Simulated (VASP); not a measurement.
Set up this calculation in VASP 6.6.1, as the native input.

```
Task                      : relaxation of the atoms
Functional                : optB86b-vdW
Potentials or basis       : VASP PAW PBE potentials, release 64 (C, O)
Cutoff                    : 400 eV
k mesh                    : 1 × 1 × 1
Occupations               : gaussian, width 0.01 eV
Spin                      : no spin polarisation
Atoms held fixed (from 0) : [0]
Further INCAR settings    : ALGO = Fast; EDIFF = 1e-06; ISYM = 0; IBRION = 2; EDIFFG = -0.03; NSW = 120
```

The structure of CO lies in POSCAR:

```
CO
1.0
   11.4664208122      0.0000000000      0.0000000000
    0.0000000000     11.9664208122      0.0000000000
    0.0000000000      0.0000000000     12.4664208122
C O
1 1
Selective dynamics
Direct
    0.5219830803      0.5161969978      0.4612390426  F F F
    0.4780169197      0.4921597198      0.5387609574  T T T
```

One way to write it, as run:

INCAR

```
PREC = Accurate
ENCUT = 400
EDIFF = 1E-6
ISMEAR = 0
SIGMA = 0.01
LREAL = False
LASPH = True
NELM = 60
ALGO = Fast
ISIF = 2
LWAVE = False
LCHARG = False
GGA = MK
LUSE_VDW = True
AGGAC = 0.0
PARAM1 = 0.1234
PARAM2 = 1.0
IBRION = 2
NSW = 120
EDIFFG = -0.03
ISYM = 0
```

KPOINTS

```
Automatic mesh
0
Gamma
  1 1 1
```

Potentials or basis: VASP PAW PBE potentials, release 64 (C, O).

Command:

```bash
$ cat potpaw_PBE.64/C/POTCAR potpaw_PBE.64/O/POTCAR > POTCAR
$ mpirun -np 1 vasp_gam > vasp.out
```

Results of the run:

```json
{"Energy gained by relaxing": "6.8 meV/atom", "Ionic steps": "3", "Gap between the frontier levels": "6.93 eV"}
```

Caveat: the standard files for N, O and F lose accuracy on very short bonds.

Run time: 33 min on 1 thread of Intel(R) Xeon(R) 6975P-C (Granite Rapids), on a shared host, peak memory 3.3 GiB.
